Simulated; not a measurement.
**Charge transition levels of Sb started on a N site in zincblende AlN**

Supercell of 64 atoms (a = 8.755 Å, b = 8.755 Å, c = 8.755 Å, α = 90.00°, β = 90.00°, γ = 90.00°), the single k point (¼, ¼, ¼) without its symmetry partners, the program with PAW and plane waves, without spin–orbit coupling. Each charge state was relaxed with PBEsol; other functionals are single points on PBEsol atoms; where several starts ran, each row takes the lowest. The valence top and gap of the host come from its small cell on a dense mesh, with the band extrema sought between the mesh points, lined up by the mean potential. Energies hold the monopole and alignment terms (assumed dielectric constant 8.5) and put the Fermi level at the host's valence top.

PBEsol (host gap 3.19 eV):

```tsv
charge	energy less that of q = +1 (eV)	moment (μB)	nearest atoms to the placed atom or the middle of the vacant sites (Å)
+1	0.000	1.0	Al 2.36, Al 2.36, Al 2.38, Al 2.43
0	1.571	0 (no spin)	Al 2.34, Al 2.34, Al 2.34, Al 2.34
−1*	5.466	1.0	Al 2.36, Al 2.36, Al 2.36, Al 2.36
```

Problem. Where do the PBEsol transition levels lie? A level (q/q′) is [E(q′) − E(q)]/(q − q′).

Solution. Among the charges computed, from the valence top: (+1/0) at 1.57 eV; (0/−1) at 3.89 eV (with a starred state), above the gap.

HSE06 (host gap 4.55 eV):

| charge | energy less that of q = +1 (eV) | moment (μB) | nearest atoms to the placed atom or the middle of the vacant sites (Å) |
| --- | --- | --- | --- |
| +1 | 0.000 | 1.0 | Al 2.36, Al 2.36, Al 2.38, Al 2.43 |
| 0 | 2.235 | 0 (no spin) | Al 2.34, Al 2.34, Al 2.34, Al 2.34 |

Problem. Where do the HSE06 transition levels lie? A level (q/q′) is [E(q′) − E(q)]/(q − q′).

Solution. Among the charges computed, from the valence top: (+1/0) at 2.23 eV.

Problem. By HSE06 the formation energies against the elements at the valence top are 6.96 eV (q = +1), 9.19 eV (q = 0). Which of these states is stable with the Fermi level 3.41 eV above the valence top?

Solution. E(q) + q·E_F gives 10.37 eV (q = +1), 9.19 eV (q = 0), so q = 0 (charges beyond the list could lie lower).

* the charge sits partly or wholly in a band of the host, so this cell can't place a level with this state, and a match or miss with it says little.

A level within a few tenths of an eV of an edge may be shallow, or near the edge only because that functional's gap is too small. A cell of this size at one k point can't place a shallow carrier.

Semilocal functionals tend to spread a hole or an electron that a hybrid traps, and a hybrid on PBEsol atoms lacks the distortion that traps it.

By PBEsol the host's top filled band at this k point lies 0.08 eV below the valence top and its lowest empty band 0.85 eV above the conduction edge. A charge in those bands shifts the levels by as much, and the point-charge term doesn't apply to it.

A level outside the gap means that one of its two charge states isn't stable for a Fermi level in the gap, in this cell.

Antimony on the nitrogen site is isovalent, yet it behaves as a deep donor, or equivalently a hole trap: the (+1/0) level lies near mid-gap in both functionals, at 1.57 eV in PBEsol and 2.23 eV in HSE06. Sb 5p states lie well above the N 2p states that form the valence top, so the electron removed probably comes from an Sb-derived orbital with some Al–Sb bonding character. The longer and less even Al distances in the positive state fit this picture and suggest a Jahn–Teller response to a hole in a p-like shell. The higher HSE06 level probably reflects mainly a deeper host valence top.

The large formation energies are consistent with the size mismatch: Sb pushes its Al neighbours outward, yet the Al–Sb contacts remain shorter than in AlSb. Referring nitrogen to its element corresponds to nitrogen-rich conditions; nitrogen-poor growth would lower the cost of both charge states equally and leave the level unchanged. Whether Sb would prefer the aluminium site isn't shown.

Cost: 15 of the runs behind this took 0.7 s to 3.9 min of wall time each (median 22 s), on 7 to 8 threads of Arm Neoverse V2 (where recorded), plus one NVIDIA GB300 GPU for 4 of the runs. Of these: PBEsol single point (5 runs), 0.7 to 13 s each on 7 to 8 threads, plus one NVIDIA GB300 GPU for 2 of the runs; PBEsol relaxation (64 atoms), 56 s on 7 threads; HSE06 single point (7 runs), 11 s to 3.9 min each on 7 to 8 threads, plus one NVIDIA GB300 GPU for 2 of the runs. Launch command of the longest: `dft run in.yaml --threads 7 --pin off --max-ram 13300MiB --runs-dir r --events-out ev --progress --plain`. The times give a sense of scale, and aren't a controlled comparison. Some machines were shared, so the times are rough. The program was a development build.
